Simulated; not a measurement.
Computed with DFT PBE, scalar-relativistic, plane waves, PAW. Settings: cutoff 420 eV, Γ-centred meshes spaced at most about 0.3 Å⁻¹, and about 0.25 Å⁻¹ or finer for metals (2π included), Gaussian smearing. Spin is collinear.

Temperature and zero-point effects are left out.

Two relaxed structures of ZrVTe₃:

A. (parallel moments up to 3.6 μB, with smaller opposite ones on Te)

```yaml
crystal:
  lattice:
    - [5.57441, 0.00000, 0.00000]
    - [0.00000, 5.57441, 0.00000]
    - [0.00000, 0.00000, 5.57441]
  atoms:
    - { symbol: Zr, position: [0.50000, 0.50000, 0.50000] }
    - { symbol: V, position: [0.00000, 0.00000, 0.00000] }
    - { symbol: Te, position: [0.00000, 0.50000, 0.50000] }
    - { symbol: Te, position: [0.50000, 0.00000, 0.50000] }
    - { symbol: Te, position: [0.50000, 0.50000, 0.00000] }
```

B. (parallel moments up to 2.3 μB)

```yaml
crystal:
  lattice:
    - [1.99783, -6.64549, 0.00000]
    - [1.99783, 6.64549, 0.00000]
    - [0.00000, 0.00000, 9.60772]
  atoms:
    - { symbol: Zr, position: [0.24296, 0.75704, 0.25000] }
    - { symbol: Zr, position: [0.75704, 0.24296, 0.75000] }
    - { symbol: V, position: [0.00000, 0.00000, 0.00000] }
    - { symbol: V, position: [0.00000, 0.00000, 0.50000] }
    - { symbol: Te, position: [0.09286, 0.90714, 0.75000] }
    - { symbol: Te, position: [0.90714, 0.09286, 0.25000] }
    - { symbol: Te, position: [0.35423, 0.64577, 0.94957] }
    - { symbol: Te, position: [0.35423, 0.64577, 0.55043] }
    - { symbol: Te, position: [0.64577, 0.35423, 0.05043] }
    - { symbol: Te, position: [0.64577, 0.35423, 0.44957] }
```

**Question.** Which is lower in energy, and by how much?

**Answer.** B is lower, by 0.89 eV/atom. A has the cubic perovskite type, space group Pm-3m (No. 221), 34.6 Å³/atom and no gap on its mesh; B has space group Cmcm (No. 63), 25.5 Å³/atom and no gap. Counting Te atoms around V and Zr (those within 1.25 times the shortest such distance or 1.15 times the sum of covalent radii, 1.27 where that leaves under three; the shortest distance is added where it exceeds 1.18 times the sum of covalent radii), A has Zr 6, V 12 from 3.9 Å and B has Zr 8, V 6. The denser one is the lower, and pressure would at first widen the difference. In A, Zr has 6 Te at 2.79 Å; V is surrounded by 12 Te at 3.94 Å; around Te lie 2 Zr at 2.79 Å, 4 V at 3.94 Å and 8 Te at 3.94 Å. In B, Zr is surrounded by 6 Te at 2.96–3.06 Å and 2 Te at 3.24 Å; around V lie 6 Te at 2.70–2.82 Å; Te on a site of symmetry m2m is surrounded by 2 V at 2.70 Å and 2 Zr at 2.96 Å; 1 more site not described. Both come from invented guesses. The lowest form computed isn't among them: it has space group P2_1/m (No. 11), 29.0 Å³/atom and lies 40 meV/atom below the best shown.

These runs have no spin–orbit coupling, which can matter for Te. Another magnetic order may lie lower. Cells relaxed within their symmetry can be saddle points. Some structure types and database cells were kept out of the candidates from the start, so a known form may be missing.
